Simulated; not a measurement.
Trial structures of LaYH6

LaYH6 was placed in 8 structures, borrowed from other compounds or built from prototypes, and relaxed with PBEsol and then r2SCAN+rVV10, symmetry kept. Energies are static, from a final single point; gaps are the least over its mesh and special points. All cells are spin-unpolarised, without nuclear motion, and some may be hypothetical.

| start | ends in | volume (Å³/atom) | energy, r2SCAN+rVV10 (meV/atom) | gap, r2SCAN+rVV10 (eV) | shaken (PBEsol) |
| --- | --- | --- | --- | --- | --- |
| ZrCrF6 type (No. 139) | Fm-3m | 21.59 | 437 | 2.64 | falls 504 meV |
| KCrF6 type (No. 148) | Pm-3 | 9.83 | 14 | 1.02 | returns (8 atoms) |
| AlSiNi6 type (No. 123) | P4/mmm | 9.93 | 172 | 0.55 | returns (8 atoms) |
| MoWO6 type (No. 8) | Cm | 10.32 | 69 | 0.60 | falls 60 meV |
| MgTiF6 type (No. 148) | R-3 | 15.16 | 396 | 0.89 | falls 450 meV |
| LaAlH6 type (No. 166) | R-3m | 11.56 | 211 | 0.98 | falls 207 meV |
| TiCuF6 type (No. 2) | C2/m | 9.64 | 0 | 0.47 | returns (8 atoms) |
| MgZrF6 type (No. 225) | Fm-3m | 21.59 | 437 | 2.64 | falls 511 meV |

Energies count from the lowest cell; the last column tells what a randomly displaced small cell does when relaxed without symmetry, which tests only the distortions that fit it.

Of the symmetric cells the lowest is the one started from TiCuF6 type (No. 2), which ends in C2/m (No. 12), 14 meV an atom below the next (KCrF6 type (No. 148)). With PBEsol some shaken cells land within 15 meV an atom of the lowest symmetric one. Other structures, not tried here, could lie lower.

The start from MgZrF6 type (No. 225) relaxes into the same structure as ZrCrF6 type (No. 139). The cells shaken are PBEsol's, whose volumes can differ from those tabled by ten per cent. The falls are PBEsol's, in meV an atom on the shaken cell's own mesh; a cell that falls isn't a minimum, and its place in the table may change once it distorts.

The cells in order of energy (the first three):
- TiCuF6 type (No. 2): C2/m, 9.64 Å³ an atom. La is surrounded by 14 H at 2.34–2.68 Å; Y is surrounded by 12 H at 2.19–2.59 Å; H is surrounded by 2 Y at 2.59 Å and 3 La at 2.60–2.68 Å; H is surrounded by 3 Y at 2.25–2.32 Å and 1 La at 2.42 Å; H is surrounded by 1 Y at 2.19 Å and 3 La at 2.34–2.45 Å.
- KCrF6 type (No. 148): Pm-3, 9.83 Å³ an atom. La has 12 H at 2.41 Å; Y has 12 H at 2.38 Å; H has 2 Y at 2.38 Å and 2 La at 2.41 Å.
- MoWO6 type (No. 8): Cm, 10.32 Å³ an atom. La is surrounded by 11 H at 2.19–2.70 Å; Y is surrounded by 11 H at 2.08–2.52 Å; H is surrounded by 3 Y at 2.30–2.41 Å and 1 La at 2.70 Å; H is surrounded by 3 La at 2.39–2.42 Å and 1 Y at 2.52 Å; H is surrounded by 1 La at 2.19 Å and 2 Y at 2.22–2.24 Å; H is surrounded by 1 Y at 2.08 Å and 2 La at 2.29 Å.

The lowest symmetric cell:
```
La Y H
1.0
     3.83842   -0.03797    0.10760
     1.82529    3.23145    0.04028
     0.09151    2.00265    6.17937
La Y H
1 1 6
Direct
  0.50000 0.00000 0.50000
  0.00000 0.00000 0.00000
  0.81136 0.46469 0.25924
  0.18864 0.53531 0.74076
  0.61391 0.74772 0.89065
  0.38609 0.25228 0.10935
  0.14311 0.75190 0.35309
  0.85689 0.24810 0.64691
```

Spin-orbit coupling is left out.

Wall times with 8 atoms in the input: r2SCAN+rVV10 single point (8 runs), 2.7 to 29 s each; PBEsol relaxation (16 runs), 5.4 s to 2.1 min each; r2SCAN+rVV10 relaxation (8 runs), 11 to 89 s each. They ran on 4 threads of Arm Neoverse V1 or Arm Neoverse V2. Launch command: `dft run input.yaml --threads 4 --pin off --max-ram 4608MiB --backend cpu --events-out ev --progress --plain --runs-dir out`. This isn't a like-for-like benchmark. The hosts were shared, so the times are rough. The program was a development build.
